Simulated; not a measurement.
The calculation used an electronic-structure code, DFT PBE, scalar-relativistic, plane waves, PAW. All cells share a 420 eV cutoff and Γ-centred k meshes spaced at most about 0.3 Å⁻¹ (about 0.25 or finer for metals, 2π included). No spin polarisation.

All energies are static (0 K, no zero-point motion).

Compare these two cells of Ta3Si3N, each relaxed at this level.

A.

```yaml
crystal:
  lattice:
    - [4.97351, 0.00000, 0.00000]
    - [0.00000, 4.97351, 0.00000]
    - [0.00000, 0.00000, 4.97351]
  atoms:
    - { symbol: Ta, position: [0.00000, 0.50000, 0.00000] }
    - { symbol: Ta, position: [0.00000, 0.00000, 0.50000] }
    - { symbol: Ta, position: [0.50000, 0.00000, 0.00000] }
    - { symbol: Si, position: [0.50000, 0.00000, 0.50000] }
    - { symbol: Si, position: [0.50000, 0.50000, 0.00000] }
    - { symbol: Si, position: [0.00000, 0.50000, 0.50000] }
    - { symbol: N, position: [0.50000, 0.50000, 0.50000] }
```

B.

```yaml
crystal:
  lattice:
    - [4.91930, 0.00000, 0.00000]
    - [0.00000, 4.91930, 0.00000]
    - [0.00000, 0.00000, 4.91930]
  atoms:
    - { symbol: Ta, position: [0.50000, 0.00000, 0.00000] }
    - { symbol: Ta, position: [0.00000, 0.50000, 0.00000] }
    - { symbol: Ta, position: [0.00000, 0.00000, 0.50000] }
    - { symbol: Si, position: [0.50000, 0.00000, 0.50000] }
    - { symbol: Si, position: [0.50000, 0.50000, 0.00000] }
    - { symbol: Si, position: [0.00000, 0.50000, 0.50000] }
    - { symbol: N, position: [0.00000, 0.00000, 0.00000] }
```

**Question.** Which arrangement of the elements on these sites is preferred, and by what margin?

**Answer.** B is lower, by 0.78 eV/atom. The two share one framework of sites and differ in which element sits where. A has space group Pm-3m (No. 221), 17.6 Å³/atom and no gap on its mesh; B has space group Pm-3m (No. 221), 17.0 Å³/atom and no gap. Counting Si or Ta atoms around N (for each partner element, those within 1.25 times its shortest distance or 1.15 times the sum of covalent radii, where it is the nearest in units of that sum or under 1.3; the shortest distance is added where it is long for a bond), A has N 6 from 2.5 Å and B has N 6. The denser one is the lower, and pressure would at first widen the difference. Even the lower one lies +0.26 eV/atom against the reference forms of the elements (uncorrected), so neither is stable at this level. In A, around Ta lie 4 Si at 2.49 Å; Si is surrounded by 2 N at 2.49 Å and 4 Ta at 2.49 Å; around N lie 6 Si at 2.49 Å. In B, Ta is surrounded by 2 N at 2.46 Å and 4 Si at 2.46 Å; Si has 4 Ta at 2.46 Å; around N lie 6 Ta at 2.46 Å. Both come from invented guesses. The lowest form computed isn't among them: it has space group R3m (No. 160), 14.2 Å³/atom and lies 0.64 eV/atom below the best shown.

Spin–orbit coupling, which can matter for Ta, is left out.
